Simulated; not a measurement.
Theory: DFT PBE, scalar-relativistic, plane waves, PAW, and for the lanthanide a 4f-in-core norm-conserving potential. All cells share a 690 eV cutoff and Γ-centred k meshes spaced at most about 0.3 Å⁻¹ (about 0.25 or finer for metals, 2π included). No spin polarisation.

All energies are static (0 K, no zero-point motion).

Two forms of SmO₅ were relaxed alike.

A. Space group P-6m2 (No. 187), hexagonal, a = 3.919 Å, c = 6.280 Å. Sm has 8 O at 2.40–2.51 Å; around O on a site of symmetry 3m lie 1 O at 1.26 Å, 3 O at 2.35 Å and 1 Sm at 2.51 Å; around O on a site of symmetry -6m2 lie 8 O at 2.34–2.35 Å (long against the sum of covalent radii); around O on a second site of symmetry 3m lie 1 O at 1.61 Å, 1 O at 2.34 Å and 3 Sm at 2.40 Å.

B. Space group P6/mmm (No. 191), hexagonal, a = 3.918 Å, c = 5.797 Å. Sm is surrounded by 6 O at 2.26 Å; O on a site of symmetry -6m2 is surrounded by 3 Sm at 2.26 Å and 3 O at 2.26 Å; O on a site of symmetry mmm has 4 O at 1.96 Å (long against the sum of covalent radii).

Task: Which is lower in energy, and by how much?

Result: A is lower, by 288 meV/atom. A has space group P-6m2 (No. 187), 13.9 Å³/atom and no gap on its mesh; B has space group P6/mmm (No. 191), 12.8 Å³/atom and no gap. Counting O atoms around Sm (those within 1.25 times the shortest such distance or 1.15 times the sum of covalent radii, 1.27 where that leaves under three), A has Sm 8 and B has Sm 6. A holds O–O pairs (shortest 1.26 Å, as in O₂); in B the shortest O–O distance is 1.96 Å. Both come from invented guesses. The lowest form computed isn't among them: it has space group P6/mmm (No. 191), 12.8 Å³/atom and lies 0.61 eV/atom below the best shown.

Weakly bound directions are ill-defined at this level, which has no dispersion term (P6/mmm), and this can change margins and order among such cells. In P-6m2, P6/mmm an odd number of valence electrons (the lanthanide is held trivalent, its 4f shell in the core) allows no gap without spin; another valence of the lanthanide, a larger cell or a magnetic state could open one. Cells relaxed within their symmetry can be saddle points. Some types were kept out of the candidates beforehand, so the set may lack a known form.

The lanthanide is trivalent by construction, without f bands, f moments or other valences.
